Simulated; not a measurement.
Method: DFT PBE, scalar-relativistic, plane waves, PAW. All cells share a 420 eV cutoff and Γ-centred k meshes spaced at most about 0.3 Å⁻¹ (about 0.25 or finer for metals, 2π included). No spin polarisation.

Each guess is relaxed in cell and atoms at zero pressure, on a coarse mesh first where it starts far from rest and then on a converged one. The steps can't lower the symmetry of the start, but it can rise. Energies are static (0 K, no zero-point motion).

Two unrelaxed guesses for In₄TeS:

A.

```
CELL_PARAMETERS angstrom
6.52648 0.00000 0.00000
-3.26324 5.65209 0.00000
0.00000 0.00000 4.91051
ATOMIC_POSITIONS crystal
In 0.51833 0.48167 0.50000
In 0.51833 0.03666 0.50000
In 0.96334 0.48167 0.50000
In 0.33333 0.66667 0.00000
Te 0.00000 0.00000 0.50000
S 0.33333 0.66667 0.50000
```

B.

```
CELL_PARAMETERS angstrom
4.86166 0.00000 0.00000
0.00000 4.86166 0.00000
0.00000 0.00000 6.77377
ATOMIC_POSITIONS crystal
In 0.00000 0.50000 0.18284
In 0.50000 0.00000 0.81716
In 0.00000 0.50000 0.81716
In 0.50000 0.00000 0.18284
Te 0.00000 0.00000 0.00000
S 0.00000 0.00000 0.50000
```

Question: Do they relax into the same structure? If not, which is lower?

Answer: No. B ends lower, by 0.42 eV/atom. A: P-6m2 at 30.2 Å³/atom → P-6m2 at 52.2 Å³/atom; B: P4/mmm at 26.7 Å³/atom → P4/mmm at 30.9 Å³/atom. Counting S or Te atoms around In (for each partner element, those within 1.25 times its shortest distance or 1.15 times the sum of covalent radii, where it is the nearest in units of that sum or under 1.3; the shortest distance is added where it exceeds 1.18 times the sum of covalent radii; a slash parts the counts of unlike sites), the end of A has In 1/2 from 3.1 Å and the end of B has In 4 from 3.1 Å. End of A. Conventional cell: a = 7.646 Å, c = 6.190 Å. In on a site of symmetry mm2 has 1 S at 2.59 Å, 2 In at 3.16 Å, 2 Te at 3.84 Å and 2 In at 4.04 Å; Te has 6 In at 3.84 Å and 3 S at 4.41 Å; S has 3 In at 2.59 Å, 2 In at 3.09 Å and 3 Te at 4.41 Å; 1 more site not described. End of B. Conventional cell: a = 4.601 Å, c = 8.770 Å. In has 2 S at 3.06 Å, 4 In at 3.25 Å and 2 Te at 3.31 Å; Te has 8 In at 3.31 Å; around S lie 8 In at 3.06 Å.

Ends held by symmetry can be saddle points. Neither end is the lowest form computed: that has space group P4/mmm (No. 123) and lies 40 meV/atom below the better end. Spin–orbit coupling, which can matter for Te, is left out. Some candidate types were left out of the draw beforehand, so a known form may be missing.
